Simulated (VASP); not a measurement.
Runs of VASP 6.6.1 on CrTe. It takes space group Fm-3m (No. 225, cubic). Conventional cell: a = 5.979 Å, b = 5.979 Å, c = 5.979 Å, α = 90.00°, β = 90.00°, γ = 90.00°. Cr (site symmetry m-3m) has 6 Te at 2.99 Å as nearest neighbours. Te (site symmetry m-3m) is surrounded by 6 Cr at 2.99 Å. The cell comes from a database or a generator and needn't be the stable form of this composition.

| spin | U | fixed moment (μB) | gap on the mesh (eV) | pressure (GPa) | moment (μB) |
| --- | --- | --- | --- | --- | --- |
| collinear, ferromagnetic start | Cr d U = 2 eV | 2 | - | -9.5 | 2.00 |
| collinear, random start | Cr d U = 7 eV | - | none | -4.4 | 4.00 |
| collinear, random start | Cr d U = 2 eV | - | none | (a) | 4.00 |
| non-collinear, random start | Cr d U = 7 eV | - | none | -4.4 | 4.00 |
| collinear, ferromagnetic start | Cr d U = 7 eV | - | none | -4.4 | 4.00 |
| collinear, ferromagnetic start | Cr d U = 7 eV | 2 | - | -5.7 | 2.00 |

Alike in all rows: task single point; level PBEsol+U; potentials or basis VASP PAW PBE potentials, release 64 (Cr_pv, Te); cell as given; k mesh 6 × 6 × 6; cutoff (eV) 520; smearing gaussian 0.05 eV.

Question: Estimate the missing entries.

Answer: (a) -7.2.

Caveats: the PAW data sets were made with another functional, which shifts forces and pressure a little; a cell with one magnetic atom can't hold antiferromagnetic order, which such compounds often take; the U is typed as a test and isn't derived for this compound; the total moment is fixed, so each spin has its own Fermi level (some runs).

A k mesh can miss the band edges, and the runs leave out spin-orbit coupling on Te.

A gap of «none» marks a metal or a gap under the smearing width.

Cost: 6 timed runs behind this (PBEsol+U single point; inputs of 2 atoms) took 13 s to 8.9 min of wall time each (median 20 s), on one MPI rank of Intel Xeon 6975P-C (Granite Rapids). Launch command of the longest: `mpirun -np 1 vasp_ncl > vasp.out`. The hosts were shared with other jobs, which can slow a run.
